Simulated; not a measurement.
Computed with DFT PBE, scalar-relativistic, plane waves, PAW. Settings: cutoff 420 eV, Γ-centred meshes spaced at most about 0.3 Å⁻¹, and about 0.25 Å⁻¹ or finer for metals (2π included), Gaussian smearing. No spin polarisation in the final relaxations.

All energies are static (0 K, no zero-point motion). All come from trial cells, and lower structures may exist.

Task: These unrelaxed guesses for Al3Ni2 are each relaxed within their symmetry. Order them by the energy at which they end, lowest first.
A.

```
CELL_PARAMETERS angstrom
2.69502 0.00000 0.00000
-1.34751 2.33396 0.00000
0.00000 0.00000 21.28978
ATOMIC_POSITIONS crystal
Al 0.33333 0.66667 0.15000
Al 0.33333 0.66667 0.35000
Al 0.33333 0.66667 0.75000
Al 0.66667 0.33333 0.25000
Al 0.66667 0.33333 0.65000
Al 0.66667 0.33333 0.85000
Ni 0.33333 0.66667 0.95000
Ni 0.33333 0.66667 0.55000
Ni 0.66667 0.33333 0.05000
Ni 0.66667 0.33333 0.45000
```

B.

```
CELL_PARAMETERS angstrom
2.49570 0.00000 0.00000
-1.24785 2.16134 0.00000
0.00000 0.00000 24.82618
ATOMIC_POSITIONS crystal
Al 0.33333 0.66667 0.05000
Al 0.33333 0.66667 0.25000
Al 0.33333 0.66667 0.45000
Al 0.66667 0.33333 0.95000
Al 0.66667 0.33333 0.55000
Al 0.66667 0.33333 0.75000
Ni 0.33333 0.66667 0.85000
Ni 0.33333 0.66667 0.65000
Ni 0.66667 0.33333 0.15000
Ni 0.66667 0.33333 0.35000
```

Result: B (ends in P6_3/mmc, 0 meV/atom), A (ends in P6_3/mmc, 247 meV/atom).

Trial moments died out on the coarse mesh in P6_3/mmc; another magnetic start might hold. Cells relaxed within their symmetry can be saddle points. Some candidate types were left out of the draw beforehand, so a known form may be missing.

Wall time of the runs with 10 atoms in the input, where recorded: PBE single point (2 runs), 6.2 to 6.9 s each; PBE cell relaxation (2 runs), 62 to 83 s each. They ran on one thread of Intel Xeon 6975P-C (Granite Rapids). Launch command: `dft run input.yaml --threads 1 --pin off --max-ram 2560MiB --backend cpu --events-out ev --progress --plain --runs-dir out`. The times give a sense of scale, and aren't a controlled comparison. The hosts were shared, and the program was a development build.
